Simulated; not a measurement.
Migration: Cu started in the widest void in zincblende ZnS, 65 atoms, charge +1

Computed with DFT, PBEsol, PAW, plane waves.

Command:

```sh
dft run in.yaml --threads 8 --pin off --max-ram 118750MiB --runs-dir r --events-out ev --progress --plain --backend cuda --devices 0, --max-vram 170GiB
```

The input less its lattice and atoms:

```yaml
crystal:
  symmetry: { detect: false }
kpoints:
  mp_grid: { grid: [1, 1, 1], shift: [0.25, 0.25, 0.25] }
hamiltonian:
  xc: pbesol
total_charge: 1
scf:
  occupations: { method: fermi_dirac, width: 0.01 }
neb:
  images: 5
  f_tol: 0.06
  max_iterations: 90
  relax_end_points: true
```

First end, relaxed:

```xyz
65
Lattice="10.7125 0.0000 0.0000 0.0000 10.7125 0.0000 0.0000 0.0000 10.7125" Properties=species:S:1:pos:R:3 pbc="T T T"
Zn   10.7119   10.7114    0.0105
Zn   10.7104   10.7111    5.3575
Zn   10.7116    5.3556    0.0058
Zn   10.7115    5.3552    5.3613
Zn    5.3552   10.7116    0.0071
Zn    5.3555   10.7122    5.3609
Zn    5.3568    5.3549    0.0836
Zn    5.3557    5.3548    5.2837
Zn    2.6702    2.6706    0.0130
Zn    2.6208    2.6215    5.3059
Zn    2.6219    8.0912    0.0638
Zn    2.6706    8.0405    5.3568
Zn    8.0918    2.6215    0.0637
Zn    8.0405    2.6704    5.3561
Zn    8.0412    8.0404    0.0136
Zn    8.0916    8.0918    5.3073
Zn    2.6721   10.7115    2.6853
Zn    2.6760   10.7108    8.0396
Zn    2.6752    5.3556    2.6835
Zn    2.6037    5.3583    8.0440
Zn    8.0374   10.7111    2.6838
Zn    8.0352    0.0005    8.0421
Zn    8.0353    5.3563    2.6856
Zn    8.1081    5.3555    8.0396
Zn   10.7117    2.6723    2.6841
Zn    0.0004    2.6759    8.0392
Zn   10.7124    8.0377    2.6839
Zn    0.0006    8.0335    8.0413
Zn    5.3554    2.6751    2.6830
Zn    5.3561    2.6001    8.0419
Zn    5.3560    8.0345    2.6860
Zn    5.3573    8.1099    8.0399
S     1.3339    1.3337    1.3448
S     1.3308    1.3295    6.7042
S     1.3309    6.6858    1.3462
S     1.3284    6.7006    6.6899
S     6.6859    1.3309    1.3466
S     6.7018    1.3276    6.6898
S     6.7035    6.7030    1.3530
S     6.7079    6.7083    6.6833
S     4.0039    4.0043    1.3511
S     3.9946    3.9942    6.6800
S     4.0215    9.3757    1.3493
S     4.0049    9.3783    6.6891
S     9.3758    4.0219    1.3482
S     9.3782    4.0042    6.6896
S     9.3729    9.3726    1.3452
S     9.3759    9.3755    6.7078
S     4.0200    1.3306    4.0158
S     4.0035    1.3270    9.3866
S     4.0031    6.7015    4.0127
S     4.0024    6.7098    9.3951
S     9.3714    1.3333    4.0188
S     9.3761    1.3322    9.3711
S     9.3753    6.6864    4.0171
S     9.3784    6.7024    9.3873
S     1.3302    4.0199    4.0153
S     1.3284    4.0043    9.3862
S     1.3340    9.3713    4.0196
S     1.3314    9.3744    9.3711
S     6.7017    4.0033    4.0123
S     6.7083    3.9998    9.3947
S     6.6859    9.3749    4.0169
S     6.7034    9.3795    9.3879
Cu    5.3472    5.3444    8.0290
```

The last end differs by the jump below and was relaxed too.

Atom 65 (Cu) jumps. The converged band:

| image | path length (Å) | energy (eV) | x of the mover (Å) | y (Å) | z (Å) |
| --- | --- | --- | --- | --- | --- |
| 0 | 0.00 | 0.000 | 5.347 | 5.344 | 8.029 |
| 1 | 0.44 | 0.076 | 5.573 | 5.572 | 8.258 |
| 2 | 0.88 | 0.177 | 5.814 | 5.813 | 8.498 |
| 3 | 1.32 | 0.276 | 6.056 | 6.055 | 8.741 |
| 4 | 1.76 | 0.382 | 6.301 | 6.300 | 8.986 |
| 5 | 2.20 | 0.457 | 6.542 | 6.542 | 9.227 |
| 6 | 2.50 | 0.467 | 6.680 | 6.680 | 9.365 |

Highest image (6):

```xyz
65
Lattice="10.7125 0.0000 0.0000 0.0000 10.7125 0.0000 0.0000 0.0000 10.7125" Properties=species:S:1:pos:R:3 pbc="T T T"
Zn    0.0176    0.0173   10.7064
Zn    0.0007    0.0003    5.3611
Zn    0.0013    5.3468    0.0171
Zn    0.0185    5.3676    5.3427
Zn    5.3471    0.0009    0.0170
Zn    5.3679    0.0182    5.3428
Zn    5.2617    5.2619    0.1082
Zn    5.3459    5.3456    5.3634
Zn    2.6568    2.6564   10.7038
Zn    2.6758    2.6754    5.3607
Zn    2.6816    8.0439    0.0166
Zn    2.6568    8.0185    5.3416
Zn    8.0441    2.6815    0.0166
Zn    8.0188    2.6564    5.3416
Zn    8.1229    8.1225    0.0952
Zn    8.0441    8.0438    5.3667
Zn    2.6761    0.0003    2.6855
Zn    2.6578    0.0182    8.0528
Zn    2.6578    5.3675    2.7035
Zn    2.6779    5.3454    8.0307
Zn    8.0216    0.0173    2.7025
Zn    8.0445    0.0008    8.0320
Zn    8.0445    5.3468    2.6860
Zn    8.1362    5.2614    7.9469
Zn    0.0006    2.6759    2.6856
Zn    0.0184    2.6573    8.0529
Zn    0.0175    8.0212    2.7026
Zn    0.0011    8.0443    8.0320
Zn    5.3679    2.6575    2.7035
Zn    5.3458    2.6780    8.0308
Zn    5.3471    8.0443    2.6860
Zn    5.2616    8.1355    7.9471
S     1.3358    1.3355    1.3465
S     1.3358    1.3355    6.6954
S     1.3378    6.6933    1.3362
S     1.3356    6.6911    6.7063
S     6.6936    1.3375    1.3362
S     6.6914    1.3353    6.7064
S     6.6934    6.6931    1.3233
S     6.6910    6.6906    6.7235
S     3.9644    3.9641    1.3892
S     4.0120    4.0118    6.6970
S     4.0149    9.3729    1.3456
S     3.9643    9.4165    6.6493
S     9.3732    4.0146    1.3457
S     9.4169    3.9639    6.6492
S     9.4162    9.4159    1.3886
S     9.3732    9.3730    6.6998
S     4.0104    1.3355    4.0207
S     4.0215    1.3353    9.3764
S     4.0215    6.6911    4.0206
S     4.0380    6.6906    9.3759
S     9.3742    1.3355    4.0208
S     9.3635    1.3375    9.3786
S     9.3636    6.6933    4.0228
S     9.3512    6.6930    9.3784
S     1.3358    4.0101    4.0208
S     1.3355    4.0210    9.3764
S     1.3358    9.3738    4.0207
S     1.3378    9.3634    9.3785
S     6.6914    4.0212    4.0206
S     6.6909    4.0381    9.3759
S     6.6936    9.3634    4.0228
S     6.6933    9.3507    9.3784
Cu    6.6803    6.6796    9.3647
```

Question: What are the barriers forward and back?

Answer: 0.467 eV forward and 0.000 eV back, at the single k point (¼, ¼, ¼) without its symmetry partners and without charge corrections. The two differ because the ends are different sites or relaxed into different distortions; from the lower end the barrier is the larger one. The one k point singles out an axis, so the ends can be distorted along it and jumps that symmetry makes equal can differ. The highest point is an end, so no saddle was found: the number is the difference between two sites.

Time: 23 s of wall time on one NVIDIA GB200 with 8 processor threads, on a host shared with other runs; peak host memory 2.8 GiB.
